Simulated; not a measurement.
## Notes on CdGa₂Se₄

```yaml
crystal:
  lattice:
    - [0.00000, 5.90838, 0.00000]
    - [5.90838, 0.00000, 0.00000]
    - [2.95419, 2.95419, -5.33725]
  atoms:
    - { symbol: Ga, position: [0.50000, 0.50000, 0.00000] }
    - { symbol: Ga, position: [0.75000, 0.25000, 0.50000] }
    - { symbol: Cd, position: [0.00000, 0.00000, 0.00000] }
    - { symbol: Se, position: [0.40000, 0.41000, 0.72000] }
    - { symbol: Se, position: [0.59000, 0.12000, 0.28000] }
    - { symbol: Se, position: [0.88000, 0.87000, 0.72000] }
    - { symbol: Se, position: [0.13000, 0.60000, 0.28000] }
```

Single point with PBE, no spin polarisation. Cutoff 420 eV, PAW datasets, 5×5×5 Γ-centred k mesh, fermi-dirac filling (width 0.0853 eV).

Question: Which orbitals make up the band edges?

Answer: Within 0.7 eV of the edges, the states project mainly on Se p (91 %) below the gap and on Se p (37 %), Ga s (24 %) and Cd s (20 %) above it.

Question: Give the Bader charges.

Answer: Bader charges in e: Cd +0.72, Ga +0.97, Se -0.66. In the mean Ga gives up most and Se takes most.

Question: What is the band gap?

Answer: The gap is 1.35 eV, direct at the points sampled.

Question: Where is the largest force?

Answer: The largest is on Se4 (and as large on other atoms): 0.20 eV/Å, components (0.16, 0.07, -0.10). It makes 125° with the line to a nearest neighbour, Ga2 at 2.44 Å.

Question: What do density and ELF say about some of the short contacts?

Answer: Ga–Se at 2.44 Å: least valence density 0.48 e/Å³ and ELF 0.52 there. Cd–Se at 2.67 Å: least valence density 0.36 e/Å³ and ELF 0.27 there. These are pseudo-fields; inside the PAW spheres they differ from the all-electron ones.

Origin: a known structure type with other elements, at an estimated volume, so it need not be a known compound.

Run time: the run behind this (7 atoms in its input) took 85 s of wall time on one thread (processor not recorded). The program was a development build.
